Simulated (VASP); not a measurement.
**GeSe2: relaxation of cell and atoms with PBE**

Crystal: GeSe2.

```
Ge Se
1.0
     3.85000    0.00000    0.00000
     0.00000    3.85000    0.00000
     0.00000    0.00000   11.50000
Ge Se
2 4
Direct
  0.50000 0.50000 0.50000
  0.00000 0.00000 0.00000
  0.50000 0.00000 0.38200
  0.00000 0.50000 0.61800
  0.50000 0.00000 0.88200
  0.00000 0.50000 0.11800
```

The cell was built by a generator and needn't be a form met in nature.

```
Program                : VASP 6.6.1
Task                   : relaxation of cell and atoms
Functional             : PBE
Potentials or basis    : VASP PAW PBE potentials, release 64 (Ge_d, Se)
Cutoff                 : 520 eV
k mesh                 : 4 × 4 × 2
Occupations            : gaussian, width 0.15 eV
Spin                   : no spin polarisation
Further INCAR settings : PREC = Normal; ALGO = Fast; EDIFF = 0.0001; IBRION = 2; EDIFFG = -0.08; NSW = 24; ISIF = 3
```

```json
{
 "Relaxed volume": "28.76 Å³/atom",
 "Relaxed cell": "a = 3.755 Å, b = 3.755 Å, c = 12.235 Å, α = 90.00°, β = 90.00°, γ = 90.00°",
 "Space group after relaxing (to 0.05 Å)": "P4_2/nmc (No. 137)",
 "Energy gained by relaxing": "86.4 meV/atom",
 "Ionic steps": "9",
 "Pressure after relaxing": "0.3 GPa",
 "Largest force after relaxing": "0.044 eV/Å",
 "Band gap on the k mesh": "none (metal or under the smearing width)"
}
```

Forces on the atoms (eV/Å):
```
Ge   0.000  0.000  0.000
Ge   0.000  0.000  0.000
Se   0.000  0.000 -0.044
Se   0.000  0.000  0.044
Se   0.000  0.000 -0.044
Se   0.000  0.000  0.044
```

Stress tensor (GPa, compression positive):
```
0.24 0.00 0.00
0.00 0.24 0.00
0.00 0.00 0.42
```

Step by step:
```csv
step,energy change (eV),largest force (eV/Å),pressure (GPa),volume (Å³)
1,0.0000,1.6153,3.67,170.46
2,-0.3505,0.3549,-3.11,186.85
3,-0.4064,0.1266,-1.51,182.32
4,-0.4980,0.0098,-0.98,177.09
5,-0.5146,0.0727,-0.60,174.55
6,-0.5157,0.1037,0.26,173.57
7,-0.5154,0.0805,-1.01,174.19
8,-0.5157,0.0992,-0.27,173.88
9,-0.5182,0.0440,0.30,172.53
```

Final structure:
```
Ge Se
1.0
     3.75518    0.00000    0.00000
     0.00000    3.75518    0.00000
     0.00000    0.00000   12.23515
Ge Se
2 4
Direct
  0.50000 0.50000 0.50000
  0.00000 0.00000 0.00000
  0.50000 0.00000 0.37544
  0.00000 0.50000 0.62456
  0.50000 0.00000 0.87544
  0.00000 0.50000 0.12456
```

Levels at points of the mesh, in eV from the Fermi level:
```tsv
k point	band 23	band 24	band 25	band 26	band 27	band 28	band 29	band 30
(0.00, 0.00, 0.00)	-0.70	-0.70	-0.37	-0.37	-0.06	1.13	1.28	1.36
(0.50, 0.00, 0.00)	-1.88	-1.88	-0.15	-0.15	0.64	0.64	3.56	3.56
(0.50, 0.50, 0.00)	-2.81	-2.81	-1.81	-1.81	1.04	1.04	2.27	2.27
(0.00, 0.00, 0.50)	-0.64	-0.64	-0.43	-0.43	0.65	0.65	1.35	1.35
(0.50, 0.00, 0.50)	-2.10	-2.10	-0.15	-0.15	0.78	0.78	3.56	3.56
(0.50, 0.50, 0.50)	-2.78	-2.78	-1.86	-1.86	1.11	1.11	2.74	2.74
```

It took 66 s on 2 MPI ranks on AMD EPYC 9R45 (Zen 5), with other jobs on the host, peak memory 0.19 GiB a rank.

Caveat: the k mesh is coarse (spacing up to 0.41 Å⁻¹), so the values aren't converged; this functional lacks dispersion, which binds the layers, so the pressure and a relaxed spacing across them are unreliable.
